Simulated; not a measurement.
The calculation used DFT PBE, scalar-relativistic, plane waves, PAW. Settings: cutoff 420 eV, Γ-centred meshes spaced at most about 0.3 Å⁻¹, and about 0.25 Å⁻¹ or finer for metals (2π included), Gaussian smearing. No spin polarisation.

These are static total energies at zero pressure.

Task: Which of these relaxed structures of Ru2F is the lowest in energy?
1. Space group P6/mmm (No. 191), hexagonal, a = 4.229 Å, c = 2.578 Å. Around Ru lie 5 Ru at 2.44–2.58 Å and 6 F at 2.76 Å; F has 2 F at 2.58 Å and 12 Ru at 2.76 Å.
2. Space group P-3m1 (No. 164), trigonal, a = 3.922 Å, c = 2.816 Å. Ru has 3 F at 2.43 Å, 3 Ru at 2.50 Å, 5 Ru at 2.82–2.86 Å and 3 F at 2.98 Å; F is surrounded by 6 Ru at 2.43 Å, 2 F at 2.82 Å and 6 Ru at 2.98 Å.
3. Space group P2_1/m (No. 11), monoclinic, a = 4.911 Å, b = 2.679 Å, c = 6.387 Å, β = 104.9°. Ru on its first site is surrounded by 3 F at 2.21–2.33 Å, 1 Ru at 2.28 Å, 2 Ru at 2.44 Å and 2 Ru at 2.68 Å; Ru on its second site is surrounded by 1 F at 2.27 Å, 1 Ru at 2.28 Å, 4 Ru at 2.68–2.70 Å and 2 Ru at 2.99 Å; around F lie 4 Ru at 2.21–2.33 Å and 4 F at 2.59–2.68 Å.

Result: 3. The next of these, cell 2, lies 170 meV/atom higher. Counting F atoms around Ru (those within 1.25 times the shortest such distance or 1.15 times the sum of covalent radii; a plus sign parts nearer from farther groups; the shortest distance is added where it is long for a bond; a slash parts the counts of unlike sites): cell 3 has Ru 1/3; cell 2 has Ru 3+3 from 2.4 Å; cell 1 has Ru 6 from 2.8 Å. Origin: cell 1 and cell 2, invented; cell 3, invented, then shaken at random and relaxed again. Shaken at random and relaxed again, cell 1 falls into cell 3, 0.48 eV/atom lower, so it is a saddle point or a shallow minimum. Shaken at random and relaxed again, cell 2 came back.

In P-3m1, P6/mmm an odd number of electrons in the primitive cell allows no gap without spin; a larger cell or a magnetic state could open one. A magnetic state wasn't ruled out in cells without spin, among them P2_1/m. Cells without such a test can be saddle points. Some types were kept out of the candidates beforehand, so the set may lack a known form.
